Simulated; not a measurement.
# rocksalt-structured ThS

**The experiment.** The Crystallography Open Database holds a cell as deposited of cubic ThS (space group Fm-3m), temperature not stated (1971): a = 5.671 Å, 22.80 Å³/atom.

Computed with an electronic-structure code (plane waves, PAW, 500 eV cutoff): r²SCAN, scalar-relativistic, no spin polarisation, 10×10×10 k-mesh, Gaussian smearing of 0.05 eV. The datasets are the program's generated set soft_2.

```cif
data_structure
_symmetry_space_group_name_H-M 'Fm-3m'
_symmetry_Int_Tables_number 225
_cell_length_a 5.7216
_cell_length_b 5.7216
_cell_length_c 5.7216
_cell_angle_alpha 90.000
_cell_angle_beta 90.000
_cell_angle_gamma 90.000
_cell_volume 187.31
loop_
_atom_site_label
_atom_site_type_symbol
_atom_site_symmetry_multiplicity
_atom_site_Wyckoff_symbol
_atom_site_fract_x
_atom_site_fract_y
_atom_site_fract_z
_atom_site_occupancy
Th1 Th 4 b 0.50000 0.00000 0.00000 1
S1 S 4 a 0.00000 0.00000 0.00000 1
```

The start was a prototype's sites filled with these elements; the Crystallography Open Database holds the compound in this structure.

The cell above was scaled in volume, its shape and atoms being fixed by the lattice's symmetry. Energies are counted from the cell above.

Cell and atoms are those of this level's equilibrium.

```tsv
V (Å³/atom)	ΔE (meV/atom)	P (GPa)
22.48	15.4	5.5
22.94	3.7	2.6
23.41	0.0	0.0
23.88	3.5	-2.3
24.35	?	?
25.05	39.0	-7.1
```

Fill in the withheld row.

ΔE (meV/atom): 13.5, P (GPa): -4.4.

What do the points give for the equilibrium volume, the bulk modulus and its pressure derivative (third-order Birch–Murnaghan)?

V0 = 23.41 Å³/atom, B0 = 123 GPa, B0′ = 4.6.

B0·V0 = 122.9 GPa × 23.41 Å³ = 17.96 eV/atom sets the scale: near the minimum ΔE ≈ ½ B0 V0 x², with x = V/V0 − 1, and a pressure of 1.2 GPa squeezes the volume by about 1 %. At the ends of the curve: x = −4.0 % predicts 14.3 meV/atom and the run gives 15.4; x = +7.0 % predicts 44.2 meV/atom and the run gives 39.0. Compression costs more and expansion less than the parabola says, since the crystal stiffens as it shrinks; B0′ measures that.

**Against experiment.** r²SCAN gives 5.722 Å and 23.41 Å³/atom, +2.7 % in volume (+0.9 % in length) from the database's cell. The static lattice lacks zero-point motion and thermal expansion, roughly 0.4 to 1.1 % in volume at 300 K (room temperature assumed) by Grüneisen's rule, γ·3k_BT/(B0·V0) with γ of 1 to 2.5, so this level's own overestimate is larger than the figure, nearer 3.1 to 3.8 %. Spin–orbit coupling, left out, also moves the volume of such heavy elements' compounds.

No spin–orbit coupling, a notable omission for heavy elements. The run is a metal.

Timing: 6 of the runs behind this (r2SCAN single point; inputs of 2 atoms) needed 2.3 to 11 s of wall time each (median 2.5 s), on 2 threads (processor not recorded). Launch command: `dft run input.yaml --threads 2 --pin off --max-ram 2662MiB --backend cpu --events-out ev --progress --plain --runs-dir out`. The program was a development build.
